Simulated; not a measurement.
Sn, hcp: geometry optimisation

The calculation used an electronic-structure code, DFT, revPBE, plane waves (420 eV) with PAW, scalar-relativistic. The PAW files were generated under PBE, with cores re-solved for the functional.

k-point mesh 11×11×6, Fermi-Dirac smearing 0.1 eV, no spin polarisation. Cell and atoms relax.

Starting structure:

```yaml
crystal:
  lattice:
    - [3.4098662044, 0.0, 0.0]
    - [-1.7049331022, 2.9530307565, 0.0]
    - [0.0, 0.0, 5.5683115117]
  atoms:
    - { symbol: Sn, position: [0.3333333333, 0.6666666667, 0.25] }
    - { symbol: Sn, position: [0.6666666667, 0.3333333333, 0.75] }
hamiltonian:
  xc: revpbe
  pseudopotentials:
    kind: paw
    paw:
      Sn: "pseudopotentials/Sn.paw"
basis:
  ecutwfc: 420
  fft_grid_basis: typed
kpoints:
  mp_grid: { grid: [11, 11, 6], shift: [0, 0, 0] }
magnetization:
  spin_polarized: false
scf:
  occupations: { method: fermi_dirac, width: 0.1 }
relax:
  max_steps: 60
  f_tol: 0.01
  cell: {}
```

The pressure at the start is 0.5 GPa. By how much does the volume change?

From 28.03 to 28.32 Å³ per atom, 1.0 %. The final cell has a = 3.401 Å, c = 5.653 Å (c/a = 1.662).

How much energy does the relaxation gain?

1.9 meV per atom.

The revPBE relaxation behind this (2 atoms in its input) took 2.9 s of wall time on 2 threads of Intel Xeon 6975P-C (Granite Rapids). The host was shared, and the program was a development build.
